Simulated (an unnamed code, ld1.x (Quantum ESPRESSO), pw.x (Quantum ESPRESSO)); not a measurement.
**B: does the PAW potential hold in the solid?**

B, PAW, made with ld1.x (Quantum ESPRESSO) 7.5 (PBE, scalar-relativistic). Core [He], reference 2s2 2p1. Waves: 2s (bound): rcut 1.40, rcutus 1.85 bohr; 2s channel at -0.2 Ry: rcut 1.40, rcutus 1.85 bohr; 2p (bound): rcut 3.25, rcutus 3.60 bohr; 2p channel at 1.75 Ry: rcut 3.25, rcutus 3.60 bohr; 3d channel at 0.25 Ry: rcut 3.30, rcutus 3.60 bohr. Local part: all-electron potential smoothed inside 2.10 bohr (lloc = -1). Core correction: Bessel-smoothed model core, default radius (core density twice the valence density). Augmentation charge: BESSEL, radius 1.50 bohr.

Crystal test: bcc B in pw.x 7.5, no spin, 18³ k-points, Fermi–Dirac smearing 0.01 Ry, cutoffs 40/320 Ry. The reference is all-electron LAPW (unnamed code) with the same functional, mesh and smearing; V0 and B0 come from Birch–Murnaghan fits to the pressures at five volumes. Errors are pseudo minus all-electron; Δ is the rms difference of the E(V) curves that follow from these fits, minima aligned, over ±6 % about the mean V0. Mesh and smearing are coarse, so the numbers serve the comparison and aren't converged zero-temperature values; the lattice is a test structure that the element need not adopt.

All-electron: a0 = 2.308 Å (V0 = 6.15 Å³/atom), B0 = 225.7 GPa.

Problem. How far does the potential miss the all-electron equation of state?

Solution. mean pressure error (GPa): +76.78. The pressure does not cross zero within the volumes sampled, so no fit is given. The largest radius (3.60 bohr) exceeds half the bond length (1.89 bohr), so the spheres overlap, which is one possible source of error among others. This is a poor potential for the solid. The atomic tests give no hint of an error of this size, and its cause was not traced.

```csv
V (Å³/atom),P all-electron (GPa),P pseudo (GPa)
5.869,11.78,104.38
6.024,4.93,88.83
6.178,-1.02,74.99
6.332,-6.17,62.75
6.487,-10.61,51.86
```

Problem. At the middle volume, how do free energy and pressure move when the wave cutoff is lowered (ecutrho held at 320 Ry)?

Solution.

| cutoff (Ry) | shift of F (meV/atom) | shift of P (GPa) |
| --- | --- | --- |
| 18 | +2.4 | -0.03 |
| 24 | +1.5 | +0.10 |
| 32 | +0.6 | +0.03 |

The run at the middle volume (195 k-points, 8 iterations) took about 9.1 s on one core of a shared host (Neoverse-N1, 64 threads, 498 GiB, load 24).
